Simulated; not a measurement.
# A sheet of SnSe under strain

A free-standing layer, 4 atoms in a cell of 5.473 × 5.473 Å at 90° (antiPbO type), 1.98 Å between its outer nuclei, built from a prototype, its stability not tested in these runs. The program: PBE+D3(BJ), PAW, 420 eV, 8×8×1 mesh. It is strained by x per cent equally along both axes, atoms relaxed; y is the tensile stress along x per length. The small cell can't ripple, as a free sheet would under compression.

```tsv
x (%)	y (N/m)	vacuum level over E_F (eV)
-4.0	?	?
-2.0	-0.29	4.18
0.0	0.00	4.12
2.0	0.43	4.04
4.0	1.00	3.99
7.0	1.89	4.00
```

**Question.** Fit y = c1 x + c2 x² to the other rows, give the stiffness, and predict the missing row.

**Answer.** Least squares on the rows shown. y = 0.1883 x + 0.01210 x². The stiffness C11 + C12 is 100 c1 = 19 N/m. At x = -4.0 the fit asked for gives -0.56 N/m. The run gave -0.33 N/m, so the fit is 0.23 N/m too low, 10 % of the span of the series, against an rms of 0.03 N/m on the fitted rows. The row lies outside the fitted range. With a term in x³ added, a fit to the same known rows predicts -0.36 N/m, so most of the miss is curvature that the known rows already hold.

In the withheld run the vacuum level lies 4.30 eV over E_F.

Wall times with 4 atoms in the input, where recorded: PBE+D3(BJ) relaxation (5 runs), 24 to 43 s each; PBE+D3(BJ) cell relaxation, 32 s. They ran on 2 threads of AMD EPYC 9R45 (Zen 5). The times give a sense of scale, and aren't a controlled comparison. The hosts were shared, and the program was a development build.
